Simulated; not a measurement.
# Structures of Mg2As: which is lowest?

Plane-wave DFT with scalar-relativistic PAW potentials, cutoff 420 eV, Γ-centred meshes chosen by cell and gap, Gaussian smearing with energies taken to zero width. Every cell was relaxed (cell and atoms) in a run of its own, within the symmetry of its start. Functional: PBE.

Relaxed structures (starts from databases or built by putting these elements on another compound's sites):
A. P6_3/mmc, 6 atoms in the computed cell, a = 4.015 Å, c = 10.507 Å; sites (symmetry × multiplicity) Mg 3m. × 4, As -6m2 × 2; start: built
B. I4_1/amd, 6 atoms in the computed cell, a = 5.125 Å, c = 12.902 Å; sites (symmetry × multiplicity) Mg 2mm. × 8, As -4m2 × 4; start: built
C. P6/mmm, 3 atoms in the computed cell, a = 4.894 Å, c = 3.059 Å; sites (symmetry × multiplicity) Mg -6m2 × 2, As 6/mmm × 1; start: built
D. I4/mmm, 3 atoms in the computed cell, a = 4.612 Å, c = 6.512 Å; sites (symmetry × multiplicity) Mg -4m2 × 4, As 4/mmm × 2; start: built

Problem. Rank them by energy. Could pressure change the order?

Solution.
```csv
structure,group,E − E(lowest) (meV/atom),V (Å³/atom),gap on mesh (eV)
D,I4/mmm,0.0,23.09,0.00
B,I4_1/amd,111,28.25,0.00
A,P6_3/mmc,139,24.44,0.00
C,P6/mmm,397,21.15,0.00
```

D is lowest, 111 meV/atom under B. C is denser by 1.93 Å³/atom, so pressure favours it: ΔE/ΔV, with ΔE in eV and 1 eV/Å³ = 160.2 GPa, gives about 33 GPa for equal enthalpy if both cells were rigid; at such pressures compression changes ΔV much, so this is a scale only. Other structures may lie lower than all of these, and vibrations aren't counted.

Run times: 4 timed runs behind this (PBE cell relaxation; inputs of 3 to 6 atoms) needed 65 s to 2.5 min of wall time each, on one thread of various AMD EPYC and Arm Neoverse processors. Launch command: `dft run input.yaml --threads 1 --pin off --max-ram 2560MiB --backend cpu --events-out ev --progress --plain --runs-dir out`. The hosts were shared, and the program was a development build.
